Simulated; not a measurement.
## Two states of MgCrF6

```
CELL_PARAMETERS angstrom
4.80386 0.00000 0.00000
0.04699 -5.21568 0.00000
0.00000 0.00000 19.26436
ATOMIC_POSITIONS crystal
Cr 0.71074 0.69797 0.53566
F 0.98530 0.50323 0.52468
F 0.50859 0.40314 0.55877
F 0.54799 0.66513 0.45725
F 0.35270 0.90835 0.55535
F 0.87422 0.99243 0.51221
F 0.24166 0.18672 0.44123
Mg 0.20357 0.18662 0.53237
```

Single point with r2SCAN, with U = 6.14 eV and J = 0.98 eV on Cr d (all-electron-ortho-atomic projectors), dipole correction along c. Cutoff 500 eV, PAW datasets, 4×4×1 Γ-centred k mesh, fermi-dirac filling (width 0.1 eV).

State A: no moments (no spin polarisation). State B: Cr1 up, F7 down (collinear spin).

Which state is lower, and how do they differ?

State B is lower by 415.3 meV an atom at zero smearing; in free energy at this smearing B lies -414.3 meV an atom from A.

```tsv
state	free energy (meV/atom)	largest moment in a small sphere (μB)	net moment (μB/cell)	gap on mesh (eV)	pressure (GPa)	largest force (eV/Å)
A	414.3	0.00	0.00	0.48	2.0	5.32
B	0.0	2.01	2.00	0.21	3.2	6.00
```

Origin: a slab in vacuum, so it need not be a known compound. Caveats: the exchange-correlation potential is rough where the density is thin; another magnetic order, which this cell may not hold, can open a gap; the k mesh is coarse if the cell is a metal; atoms or cell far from equilibrium; the gap is not wide against the smearing; stress is the mean over slab and vacuum.

Timing: of two timed runs behind this (inputs of 8 atoms), the shorter took 76 s of wall time and the longer 2.1 min, on one thread (processor not recorded). The program was a development build.
